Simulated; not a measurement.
## Sr4Mg2Al5Bi: reading a single point

```xyz
12
Lattice="6.6025 0.1017 0.1710 -3.2132 5.6211 -0.1462 0.2722 -0.1115 10.6788" Properties=species:S:1:pos:R:3 pbc="T T T"
Sr    0.1193    3.9010    0.7610
Sr    3.5497    1.8079    6.2514
Sr    0.2283    3.7609    4.8706
Sr    3.5974    1.9068   10.1428
Mg    3.5364    5.4500   10.6386
Mg    0.1133    0.2383    5.3056
Al    3.7541    3.7242    2.9140
Al   -1.1469    4.6586    8.0472
Al    1.8868    0.9012    2.6370
Al    0.2846    1.8631    8.0024
Al    4.9938    1.1491    2.9262
Bi    1.9728    4.6896    7.8944
```

Level: a composed functional ({exchange: {pbe: {weight: 1.0, kappa: 0.635, mu: 0.1767}}, correlation: lda}), no spin polarisation; 420 eV; 3×3×2 (shifted by 0, 0.5, 0 steps) mesh; fermi-dirac occupations (width 0.0176 eV); the program, fixed geometry.

Problem. Which element gives electrons and which takes them?

Solution. Bader charges in e: Sr +1.19, Mg +0.40 to +0.60, Al -0.90 to -0.83, Bi -1.41. In the mean Sr gives up most and Bi takes most.

Problem. What does the stress say?

Solution. The pressure is -3.3 GPa (compression positive), so with the atoms held at these fractions the cell would first shrink. The principal stresses -4.1, -3.3, -2.6 GPa differ, so its shape would change too.

Problem. Which atom feels the largest force, and which way?

Solution. The largest is on Mg5: 0.63 eV/Å, components (0.46, 0.39, 0.21). It makes 87° with the line to a nearest neighbour, Al8 at 3.16 Å.

Problem. Is there a gap?

Solution. It is a metal, with about 8.7 states/eV a cell as the mean within 0.25 eV of the Fermi level, mostly Al p (53 %).

Origin: a cell with a point defect, so it need not be a known compound. Caveats: the k mesh is coarse if the cell is a metal; forces of this functional can be a tenth off on these datasets.

Timing: the run behind this (12 atoms in its input) needed 2.1 min on one thread (processor not recorded). The program was a development build.
